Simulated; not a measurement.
Zone-centre phonons of AgF at 4.4 GPa: input and output

Computed with DFT PBE, scalar-relativistic, plane waves, PAW.

Launched with:
```bash
dft run input.yaml --threads 1 --pin off --max-ram 1228MiB --backend cpu --events-out ev --progress --plain --runs-dir out
```

Input (bare energies are in eV):
```yaml
crystal:
  lattice:
    - [0.0, 2.4568, 2.4568]
    - [2.4568, 0.0, 2.4568]
    - [2.4568, 2.4568, 0.0]
  atoms:
    - { symbol: Ag, position: [0.0, 0.0, 0.0] }
    - { symbol: F, position: [0.5, 0.5, 0.5] }
basis:
  ecutwfc: 420
kpoints:
  mp_grid: { grid: [14, 14, 14] }
hamiltonian:
  xc: pbe
scf:
  occupations: { method: fermi_dirac, width: 0.15 }
output:
  eigenvalues: true
phonons:
  method: dfpt
  eigenvectors: true
```

The end of the output:
```
--- Phonons (Γ-DFPT): 2 representative perturbations + reference, on 244 of 2744 k-points (Σ response iterations 8) ---
  k mesh reduced under 8 symmetry operations, with k and −k counted as one. Each operation leaves every solved perturbation unchanged. A smaller set is not used because it would not reduce the number of displacements ...
  ASR residual: 4.845e-5 → 0.000e0 eV/Å²; symmetrization residual: 1.633e-6 eV/Å²
  ASR residual per site (eV/Å²): 4.84e-5 1.92e-5
  Γ frequencies (cm⁻¹): 0.00 0.00 0.00 197.04 197.04 197.04
  non-analytic LO–TO correction: not included (Born effective charges unavailable; polar crystals: no LO–TO splitting at Γ)
```

The run took 58 s on 1 thread of Arm Neoverse N1, with other jobs on the host, peak memory 0.63 GiB.

The cell is the ideal cubic rocksalt prototype. In a metal, frequencies and elastic constants depend on the k mesh and the smearing, soft modes and shear constants most. A semilocal functional can close a gap that the real compound has.